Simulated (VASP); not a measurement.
# AlGaN2 (Pna2_1) in VASP: band structure with PBE

Aim: the band structure of AlGaN2 with PBE.

Program: VASP 6.6.1. These are calculated values, not measurements. Logs are shortened: lines on timing, memory, paths and dates and some standing lists are left out, and cuts for length are marked.

**1. Starting point**

The structure is orthorhombic, space group Pna2_1 (No. 33). Conventional cell: a = 5.493 Å, b = 6.339 Å, c = 5.142 Å, α = 90.00°, β = 90.00°, γ = 90.00°. Al (site symmetry 1) is surrounded by 4 N at 1.90 to 1.91 Å. Around Ga (site symmetry 1) lie 4 N at 1.97 to 1.98 Å. N (site symmetry 1) is surrounded by 2 Al at 1.90 Å and 2 Ga at 1.97 to 1.98 Å. Around N (site symmetry 1) lie 2 Al at 1.90 to 1.91 Å and 2 Ga at 1.97 Å.

The cell was built by a generator and needn't be a form met in nature.

**2. Band structure, PBE**

The input, INCAR:

```
  PREC = Accurate
  ENCUT = 520
  EDIFF = 1E-6
  ISMEAR = 0
  SIGMA = 0.03
  LREAL = False
  LASPH = True
  NELM = 100
  ALGO = Normal
  ISIF = 2
  LWAVE = False
  LCHARG = False
  GGA = PE
  NBANDS = 66
  KPAR = 4
```

The input, KPOINTS:

```
regular mesh
0
Gamma
  6 4 6
```

The input, POSCAR:

```
AlGaN2
1.0
    5.4934000000      0.0000000000      0.0000000000
    0.0000000000      6.3391900000      0.0000000000
    0.0000000000      0.0000000000      5.1417100000
Al Ga N
4 4 8
Direct
    0.5821570000      0.1251200000      0.0007600000
    0.0821570000      0.3748800000      0.0007600000
    0.9178430000      0.6251200000      0.5007600000
    0.4178430000      0.8748800000      0.5007600000
    0.5851150000      0.6247220000      0.0010480000
    0.4148850000      0.3752780000      0.5010480000
    0.9148850000      0.1247220000      0.5010480000
    0.0851150000      0.8752780000      0.0010480000
    0.9112350000      0.1311620000      0.8864110000
    0.4225220000      0.8809820000      0.8717550000
    0.4112350000      0.3688380000      0.8864110000
    0.9225220000      0.6190180000      0.8717550000
    0.5887650000      0.6311620000      0.3864110000
    0.0774780000      0.3809820000      0.3717550000
    0.0887650000      0.8688380000      0.3864110000
    0.5774780000      0.1190180000      0.3717550000
```

The input, KPOINTS_OPT:

```
path GXSYGZURTZ,YT,UX,SR
10
line-mode
reciprocal
 0.0000000000  0.0000000000  0.0000000000  G
 0.0000000000  0.0000000000  0.5000000000  X

 0.0000000000  0.0000000000  0.5000000000  X
 0.5000000000  0.0000000000  0.5000000000  S

 0.5000000000  0.0000000000  0.5000000000  S
 0.5000000000  0.0000000000  0.0000000000  Y

 0.5000000000  0.0000000000  0.0000000000  Y
 0.0000000000  0.0000000000  0.0000000000  G

 0.0000000000  0.0000000000  0.0000000000  G
 0.0000000000  0.5000000000  0.0000000000  Z

 0.0000000000  0.5000000000  0.0000000000  Z
 0.0000000000  0.5000000000  0.5000000000  U

 0.0000000000  0.5000000000  0.5000000000  U
 0.5000000000  0.5000000000  0.5000000000  R

 0.5000000000  0.5000000000  0.5000000000  R
 0.5000000000  0.5000000000  0.0000000000  T

 0.5000000000  0.5000000000  0.0000000000  T
 0.0000000000  0.5000000000  0.0000000000  Z

 0.5000000000  0.0000000000  0.0000000000  Y
 0.5000000000  0.5000000000  0.0000000000  T

 0.0000000000  0.5000000000  0.5000000000  U
 0.0000000000  0.0000000000  0.5000000000  X

 0.5000000000  0.0000000000  0.5000000000  S
 0.5000000000  0.5000000000  0.5000000000  R
```

Potentials or basis: VASP PAW PBE potentials, release 64 (Al, Ga_d, N).

Command:

```sh
> cat potpaw_PBE.64/Al/POTCAR potpaw_PBE.64/Ga_d/POTCAR potpaw_PBE.64/N/POTCAR > POTCAR
> mpirun -np 4 vasp_std > vasp.out
```

OUTCAR:

```text
PREC = Accurate
   ENCUT = 520
   EDIFF = 1E-6
   ISMEAR = 0
   LREAL = False
   LASPH = True
   NELM = 100
   ISIF = 2
   GGA = PE

 ion  position               nearest neighbor table
   1  0.582  0.125  0.001-  10 1.90  11 1.90   9 1.90  16 1.91   4 3.15   4 3.15   2 3.17   2 3.17

   2  0.082  0.375  0.001-  12 1.90   9 1.90  11 1.90  14 1.91   3 3.15   3 3.15   1 3.17   1 3.17

   3  0.918  0.625  0.501-  14 1.90  15 1.90  13 1.90  12 1.91   2 3.15   2 3.15   4 3.17   4 3.17

   4  0.418  0.875  0.501-  16 1.90  13 1.90  15 1.90  10 1.91   1 3.15   1 3.15   3 3.17   3 3.17

   5  0.585  0.625  0.001-  10 1.97  12 1.97  11 1.97  13 1.98
   6  0.415  0.375  0.501-  16 1.97  14 1.97  13 1.97  11 1.98
   7  0.915  0.125  0.501-  14 1.97  16 1.97  15 1.97   9 1.98
   8  0.085  0.875  0.001-  12 1.97  10 1.97   9 1.97  15 1.98
   9  0.911  0.131  0.886-   2 1.90   1 1.90   8 1.97   7 1.98
  10  0.423  0.881  0.872-   1 1.90   4 1.91   5 1.97   8 1.97
  11  0.411  0.369  0.886-   1 1.90   2 1.90   5 1.97   6 1.98
  12  0.923  0.619  0.872-   2 1.90   3 1.91   8 1.97   5 1.97
  13  0.589  0.631  0.386-   4 1.90   3 1.90   6 1.97   5 1.98
  14  0.077  0.381  0.372-   3 1.90   2 1.91   7 1.97   6 1.97
  15  0.089  0.869  0.386-   3 1.90   4 1.90   7 1.97   8 1.98
  16  0.577  0.119  0.372-   4 1.90   1 1.91   6 1.97   7 1.97

  LATTYP: Found a simple orthorhombic cell.
 ALAT       =     5.1417100000
 B/A-ratio  =     1.0683994235
 C/A-ratio  =     1.2328952819

  Lattice vectors:

 A1 = (   0.0000000000,   0.0000000000,   5.1417100000)
 A2 = (   5.4934000000,   0.0000000000,   0.0000000000)
 A3 = (   0.0000000000,   6.3391900000,   0.0000000000)

Analysis of symmetry for initial positions (statically):
=====================================================================
 Subroutine PRICEL returns:
 Original cell was already a primitive cell.

 Routine SETGRP: Setting up the symmetry group for a
 simple orthorhombic supercell.

 Subroutine GETGRP returns: Found  4 space group operations
 (whereof  1 operations were pure point group operations)
 out of a pool of  8 trial point group operations.

The static configuration has the point symmetry C_1 .
 The point group associated with its full space group is C_2v.

Analysis of symmetry for dynamics (positions and initial velocities):
=====================================================================
 Subroutine PRICEL returns:
 Original cell was already a primitive cell.

 Routine SETGRP: Setting up the symmetry group for a
 simple orthorhombic supercell.

 Subroutine GETGRP returns: Found  4 space group operations
 (whereof  1 operations were pure point group operations)
 out of a pool of  8 trial point group operations.

The dynamic configuration has the point symmetry C_1 .
 The point group associated with its full space group is C_2v.

 Subroutine INISYM returns: Found  4 space group operations
 (whereof  1 operations are pure point group operations),
 and found     1 'primitive' translations

----------------------------------------------------------------------------------------

                                     Primitive cell

  volume of cell :     179.0534

  direct lattice vectors                    reciprocal lattice vectors
     5.493400000  0.000000000  0.000000000     0.182036626  0.000000000  0.000000000
     0.000000000  6.339190000  0.000000000     0.000000000  0.157748861  0.000000000
     0.000000000  0.000000000  5.141710000     0.000000000  0.000000000  0.194487826

  length of vectors
     5.493400000  6.339190000  5.141710000     0.182036626  0.157748861  0.194487826

  position of ions in fractional coordinates (direct lattice)
     0.582157000  0.125120000  0.000760000
     0.082157000  0.374880000  0.000760000
     0.917843000  0.625120000  0.500760000
     0.417843000  0.874880000  0.500760000
     0.585115000  0.624722000  0.001048000
     0.414885000  0.375278000  0.501048000
[... 8 lines left out ...]
     0.088765000  0.868838000  0.386411000
     0.577478000  0.119018000  0.371755000

  ion indices of the primitive-cell ions
   primitive index   ion index
                 1           1
                 2           2
                 3           3
                 4           4
                 5           5
                 6           6
[... 8 lines left out ...]
                15          15
                16          16

----------------------------------------------------------------------------------------

 KPOINTS: regular mesh

Automatic generation of k-mesh.
 Grid dimensions read from file:
 generate k-points for:    6    4    6

 Generating k-lattice:

  Cartesian coordinates                     Fractional coordinates (reciprocal lattice)
     0.030339438  0.000000000  0.000000000     0.166666667  0.000000000  0.000000000
     0.000000000  0.039437215  0.000000000     0.000000000  0.250000000  0.000000000
     0.000000000  0.000000000  0.032414638     0.000000000  0.000000000  0.166666667

  Length of vectors
     0.030339438  0.039437215  0.032414638

  Shift w.r.t. Gamma in fractional coordinates (k-lattice)
     0.000000000  0.000000000  0.000000000

 Subroutine IBZKPT returns following result:
 ===========================================

 Found     48 irreducible k-points:

 Following reciprocal coordinates:
            Coordinates               Weight
  0.000000  0.000000  0.000000      1.000000
  0.166667  0.000000  0.000000      2.000000
  0.333333  0.000000  0.000000      2.000000
  0.500000  0.000000  0.000000      1.000000
  0.000000  0.250000  0.000000      2.000000
  0.166667  0.250000  0.000000      4.000000
[... 16 lines left out ...]
  0.333333  0.500000  0.166667      4.000000
  0.500000  0.500000  0.166667      2.000000
 [... further k-points ...]
   k-points           NKPTS =     48   k-points in BZ     NKDIM =     48   number of bands    NBANDS=     66
   number of dos      NEDOS =    301   number of ions     NIONS =     16
   total plane-waves  NPLWV =  80640
   dimension x,y,z NGX =    42 NGY =   48 NGZ =   40
   dimension x,y,z NGXF=    84 NGYF=   96 NGZF=   80
   ions per type =               4   4   8
   NGX,Y,Z   is equivalent  to a cutoff of  12.71, 12.59, 12.93 a.u.
   NGXF,Y,Z  is equivalent  to a cutoff of  25.42, 25.18, 25.87 a.u.
 SYSTEM =  unknown system
   PREC   = accura    normal or accurate (medium, high low for compatibility)
   ISTART =      0    job   : 0-new  1-cont  2-samecut
   ICHARG =      2    charge: 1-file 2-atom 10-const
   ISPIN  =      1    spin polarized calculation?
   LNONCOLLINEAR =      F non collinear calculations
   LSORBIT =      F    spin-orbit coupling
   LASPH  =      T    aspherical Exc in radial PAW
   ENCUT  =  520.0 eV  38.22 Ry    6.18 a.u.  10.21 11.79  9.56*2*pi/ulx,y,z
   NELM   =    100;   NELMIN=  2; NELMDL= -5     # of ELM steps
   EDIFF  = 0.1E-05   stopping-criterion for ELM
   LREAL  =      F    real-space projection
   EDIFFG = 0.1E-04   stopping-criterion for IOM
   NSW    =      0    number of steps for IOM
   IBRION =     -1    ionic relax: 0-MD 1-quasi-New 2-CG
   NFREE  =      0    steps in history (QN), initial steepest desc. (CG)
   ISIF   =      2    stress and relaxation
   ISYM   =      2    0-nonsym 1-usesym 2-fastsym
   POTIM  = 0.5000    time-step for ionic-motion
   TEBEG  =    0.0;   TEEND  =   0.0 temperature during run
   PSTRESS=    0.0 pullay stress
   NELECT =     104.0000    total number of electrons
   NUPDOWN=      -1.0000    fix difference up-down
   EMIN   =  10.00;   EMAX   =-10.00  energy-range for DOS
   EFERMI =   0.00;   METHOD = LEGACY
   ISMEAR =     0;   SIGMA  =   0.03  broadening in eV -4-tet -1-fermi 0-gaus
   EFERMI_NEDOS =   21; number of points for ismear=-14 and -15
   IALGO  =     38    algorithm
   IMIX   =      4    mixing-type and parameters
     AMIX     =   0.40;   BMIX     =  1.00
     AMIX_MAG =   1.60;   BMIX_MAG =  1.00
  volume/ion in A,a.u.               =      11.19        75.52
  Fermi-wavevector in a.u.,A,eV,Ry     =   1.365919  2.581213 25.384878  1.865736
  Thomas-Fermi vector in A             =   2.492106
   LORBIT       =      0    0 simple, 1 ext, 2 COOP (PROOUT), +10 PAW based schemes
   GGA     = PE    functional components
   LHFCALC =     F    Hartree Fock is set to
   AEXX    =    0.0000 exact exchange contribution
   IVDW    =     0    specifies the selected vdW correction
   LEPSILON=     F    determine dielectric tensor
   LRPA    =     F    only Hartree local field effects (RPA)
 non-spin polarized calculation
 Gauss-broadening in eV      SIGMA  =   0.03
  energy-cutoff  :      520.00
  volume of cell :      179.05
 maximum number of plane-waves:      4860
 NGX is ok and might be reduce to    42
   NGX = 21   NGY = 23   NGZ = 19

 number of electron     104.0000003 magnetization

 Free energy of the ion-electron system (eV)
  ---------------------------------------------------
  ext. energy  EPLUGINS =         0.00000000
  ---------------------------------------------------
  free energy    TOTEN  =      -108.16781318 eV

  energy without entropy =     -108.16781318  energy(sigma->0) =     -108.16781318

 E-fermi :   5.5738     XC(G=0): -11.1978

 val. band max:        5.3862872587   @ k =   0.0000   0.0000   0.0000
 cond. band min:       8.2584995634   @ k =   0.0000   0.0000   0.0000
 fundamental gap:      2.8722123046
 Fermi energy:         5.5737967266

 k-point     1 :       0.0000    0.0000    0.0000
  band No.  band energies     occupation
      1      -9.9374      2.00000
      2      -8.9262      2.00000
      3      -8.9252      2.00000
      4      -8.6608      2.00000
      5      -8.6238      2.00000
      6      -8.6228      2.00000
[... 56 lines left out ...]
     63      13.7202      0.00000
     64      13.9403      0.00000

 k-point     2 :       0.1667    0.0000    0.0000
  band No.  band energies     occupation
      1      -9.8624      2.00000
      2      -8.9600      2.00000
      3      -8.9102      2.00000
      4      -8.6938      2.00000
      5      -8.6260      2.00000
      6      -8.6188      2.00000
[... 1530 lines left out ...]
     63      12.8854      0.00000
     64      13.0700      0.00000

 [... further k-points ...]

 [bands above 64 left out]

------------------------ aborting loop because EDIFF is reached ----------------------------------------

  FORCE on cell =-STRESS in cart. coord.  units (eV):
  Direction    XX          YY          ZZ          XY          YZ          ZX
  --------------------------------------------------------------------------------------
  -------------------------------------------------------------------------------------
  Total        0.0152294      0.0037637      0.0057583      0.0000000      0.0000000      0.0000000
  in kB        0.1362734      0.0336775      0.0515257      0.0000000      0.0000000      0.0000000
  external PRESSURE =       0.0738255 kB  Pullay stress =       0.0000000 kB

 VOLUME and BASIS-vectors are now :
 -----------------------------------------------------------------------------
  energy-cutoff  :      520.00
  volume of cell :      179.05
      direct lattice vectors                 reciprocal lattice vectors
     5.493400000  0.000000000  0.000000000     0.182036626  0.000000000  0.000000000
     0.000000000  6.339190000  0.000000000     0.000000000  0.157748861  0.000000000
     0.000000000  0.000000000  5.141710000     0.000000000  0.000000000  0.194487826

 POSITION                                       TOTAL-FORCE (eV/Angst)
 -----------------------------------------------------------------------------------
      3.19802      0.79316      0.00391         0.000117      0.000639     -0.000885
      0.45132      2.37644      0.00391         0.000117     -0.000639     -0.000885
      5.04208      3.96275      2.57476        -0.000117      0.000639     -0.000885
      2.29538      5.54603      2.57476        -0.000117     -0.000639     -0.000885
      3.21427      3.96023      0.00539        -0.003150      0.001429      0.001661
      2.27913      2.37896      2.57624         0.003150     -0.001429      0.001661
[... 8 lines left out ...]
      0.48762      5.50773      1.98681         0.000510      0.001726     -0.000671
      3.17232      0.75448      1.91146         0.005056     -0.000829     -0.000105
 -----------------------------------------------------------------------------------
    total drift:                                0.000000      0.000000      0.000491

  FREE ENERGIE OF THE ION-ELECTRON SYSTEM (eV)
  ---------------------------------------------------
  free  energy   TOTEN  =      -108.1678131821 eV

  energy  without entropy=     -108.1678131821  energy(sigma->0) =     -108.16781318
```

Wall time 8.4 min (4 MPI ranks of AMD EPYC 7R13 (Zen 3), shared host); peak memory 0.76 GiB.

What came out:

```yaml
Free_energy: -108.1678 eV
Pressure: 0.0 GPa
Largest_force: 0.005 eV/Å
Band_gap_on_the_k_mesh: 2.87 eV, direct
Band_gap_along_the_path: 2.87 eV, direct
```

Forces in eV/Å, atoms in the order of the input:
```
Al   0.000  0.001 -0.001
Al   0.000 -0.001 -0.001
Al   0.000  0.001 -0.001
Al   0.000 -0.001 -0.001
Ga  -0.003  0.001  0.002
Ga   0.003 -0.001  0.002
Ga   0.003  0.001  0.002
Ga  -0.003 -0.001  0.002
N   -0.001 -0.002 -0.001
N   -0.005  0.001  0.000
N   -0.001  0.002 -0.001
N   -0.005 -0.001  0.000
N    0.001 -0.002 -0.001
N    0.005  0.001  0.000
N    0.001  0.002 -0.001
N    0.005 -0.001  0.000
```

Levels at the corners of the path, in eV from the valence-band top:
| point | band 49 | band 50 | band 51 | band 52 | band 53 | band 54 | band 55 | band 56 |
| --- | --- | --- | --- | --- | --- | --- | --- | --- |
| Γ | -0.70 | -0.05 | -0.05 | 0.00 | 2.87 | 5.05 | 5.26 | 5.77 |
| X | -0.43 | -0.43 | -0.43 | -0.43 | 4.80 | 4.80 | 5.03 | 5.03 |
| X | -0.43 | -0.43 | -0.43 | -0.43 | 4.80 | 4.80 | 5.03 | 5.03 |
| S | -1.01 | -1.01 | -1.01 | -1.01 | 4.81 | 4.81 | 4.81 | 4.81 |
| S | -1.01 | -1.01 | -1.01 | -1.01 | 4.81 | 4.81 | 4.81 | 4.81 |
| Y | -0.52 | -0.52 | -0.35 | -0.35 | 4.81 | 4.81 | 5.43 | 5.43 |
| Y | -0.52 | -0.52 | -0.35 | -0.35 | 4.81 | 4.81 | 5.43 | 5.43 |
| Γ | -0.70 | -0.05 | -0.05 | 0.00 | 2.87 | 5.05 | 5.26 | 5.77 |
| Γ | -0.70 | -0.05 | -0.05 | 0.00 | 2.87 | 5.05 | 5.26 | 5.77 |
| Z | -0.47 | -0.47 | -0.37 | -0.37 | 4.80 | 4.80 | 5.29 | 5.29 |
| Z | -0.47 | -0.47 | -0.37 | -0.37 | 4.80 | 4.80 | 5.29 | 5.29 |
| U | -1.02 | -1.02 | -0.89 | -0.89 | 5.86 | 5.86 | 6.05 | 6.05 |
| U | -1.02 | -1.02 | -0.89 | -0.89 | 5.86 | 5.86 | 6.05 | 6.05 |
| R | -1.31 | -1.31 | -1.25 | -1.25 | 5.62 | 5.62 | 5.63 | 5.63 |
| R | -1.31 | -1.31 | -1.25 | -1.25 | 5.62 | 5.62 | 5.63 | 5.63 |
| T | -0.87 | -0.87 | -0.83 | -0.83 | 5.86 | 5.86 | 5.87 | 5.87 |
| T | -0.87 | -0.87 | -0.83 | -0.83 | 5.86 | 5.86 | 5.87 | 5.87 |
| Z | -0.47 | -0.47 | -0.37 | -0.37 | 4.80 | 4.80 | 5.29 | 5.29 |
| Y | -0.52 | -0.52 | -0.35 | -0.35 | 4.81 | 4.81 | 5.43 | 5.43 |
| T | -0.87 | -0.87 | -0.83 | -0.83 | 5.86 | 5.86 | 5.87 | 5.87 |
| U | -1.02 | -1.02 | -0.89 | -0.89 | 5.86 | 5.86 | 6.05 | 6.05 |
| X | -0.43 | -0.43 | -0.43 | -0.43 | 4.80 | 4.80 | 5.03 | 5.03 |
| S | -1.01 | -1.01 | -1.01 | -1.01 | 4.81 | 4.81 | 4.81 | 4.81 |
| R | -1.31 | -1.31 | -1.25 | -1.25 | 5.62 | 5.62 | 5.63 | 5.63 |

As with any semilocal functional, this PBE gap is likely too small.
